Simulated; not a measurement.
**Relaxing antimony (dhcp)**

Computed with DFT, r2SCAN, plane waves (500 eV) with PAW, scalar-relativistic. The PAW files were generated under PBE, with cores re-solved for the functional.

k-point mesh 11×11×3, Fermi-Dirac smearing 0.1 eV, no spin polarisation. Cell and atoms relax.

Starting structure:

```cif
data_structure
_symmetry_space_group_name_H-M 'P 1'
_symmetry_Int_Tables_number 1
_cell_length_a 3.3750
_cell_length_b 3.3750
_cell_length_c 11.0226
_cell_angle_alpha 90.000
_cell_angle_beta 90.000
_cell_angle_gamma 120.000
_cell_volume 108.73
loop_
_atom_site_label
_atom_site_type_symbol
_atom_site_fract_x
_atom_site_fract_y
_atom_site_fract_z
_atom_site_occupancy
Sb1 Sb 0.00000 0.00000 0.00000 1
Sb2 Sb 0.00000 0.00000 0.50000 1
Sb3 Sb 0.33333 0.66667 0.25000 1
Sb4 Sb 0.66667 0.33333 0.75000 1
```

**Question.** What cell does the relaxation end in?

**Answer.** P6_3/mmc with a = 3.317 Å, c = 11.383 Å (c/a = 3.431); 27.12 Å³ per atom against 27.18 at the start (-0.2 %).

**Question.** How much energy does the relaxation gain?

**Answer.** 5.8 meV per atom.

Path of the relaxation (the plane waves are chosen anew near the end, which can shift the energy a little):

| step | E − E(final) (meV/atom) | V (Å³/atom) | P (GPa) | max force (eV/Å) |
| --- | --- | --- | --- | --- |
| 0 | 5.81 | 27.183 | -0.17 | 0.000 |
| 1 | 1.44 | 27.062 | 0.06 | 0.000 |
| 2 | 0.95 | 27.441 | -0.64 | 0.000 |
| 3 | 0.63 | 26.895 | 0.58 | 0.000 |
| 4 | 0.01 | 27.122 | 0.00 | 0.000 |
| 5 | 0.00 | 27.122 | 0.00 | 0.000 |

The r2SCAN relaxation behind this (4 atoms in its input) needed 2.5 min of wall time on one thread of Intel Xeon Platinum 8259CL (Skylake/Cascade Lake). Launch command: `dft run input.yaml --threads 1 --pin off --max-ram 3584MiB --backend cpu --events-out ev --progress --plain --runs-dir out`. The host was shared, so the time is rough. The program was a development build.
